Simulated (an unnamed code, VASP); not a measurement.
## BeTe: VASP beside the unnamed code

```xyz
2
Lattice="0.0000 2.7774 2.7774 2.7774 0.0000 2.7774 2.7774 2.7774 0.0000" Properties=species:S:1:pos:R:3 pbc="T T T"
Be    0.0000    0.0000    0.0000
Te    1.3887    1.3887    1.3887
```

The cell comes from a database or a generator and needn't be the stable form of this composition.

Alike in both runs: functional LDA; k mesh 8 × 8 × 8; occupations gaussian, width 0.02 eV; no spin polarisation.

The unnamed code relaxed the structure, and its values are those at the end. VASP's run is a single point on that final structure, the one shown.

|  | VASP | unnamed code |
| --- | --- | --- |
| version | VASP 6.6.1 | unnamed code |
| potentials or method | VASP PAW LDA potentials, release 64 (Be, Te) | scalar-relativistic, plane waves, PAW |
| plane-wave cutoff (eV) | 520 | 420 |
| valence electrons in the cell | 8 | 18 |

The unnamed code gave:

```
gap on the k mesh at the Fermi level (eV) : 1.79
least direct gap on the mesh (eV)         : 3.59
pressure (GPa)                            : 0.0
```

What did VASP give for the same quantities?

gap on the k mesh at the Fermi level (eV): 1.77; least direct gap on the mesh (eV): 3.55; pressure (GPa): 0.3.

The two sets of potentials don't hold the same shells in valence.

Caveats: spin-orbit coupling is left out, which moves the levels of the heavy elements. LDA gaps usually lie below the measured ones, often by a third to a half. A k mesh can miss the band edges.

Run times:

|  | VASP | unnamed code |
| --- | --- | --- |
| wall time | not given | 4.9 s |
| run on | 1 core | 4 threads |
| processor | Intel Xeon Platinum 8488C (Sapphire Rapids) | Intel Xeon at 2.7 GHz |
| launch command | `mpirun -np 1 vasp_std > vasp.out` | `dft run input.yaml --threads 4 --pin off --max-ram 8192MiB --backend cpu --events-out ev --progress --plain --runs-dir out` |

Each time is that of a single run on a host shared with other jobs, which can slow it. The unnamed code's time covers its whole relaxation, of 5 steps. The unnamed code was a development build. These times show the scale of the cost.
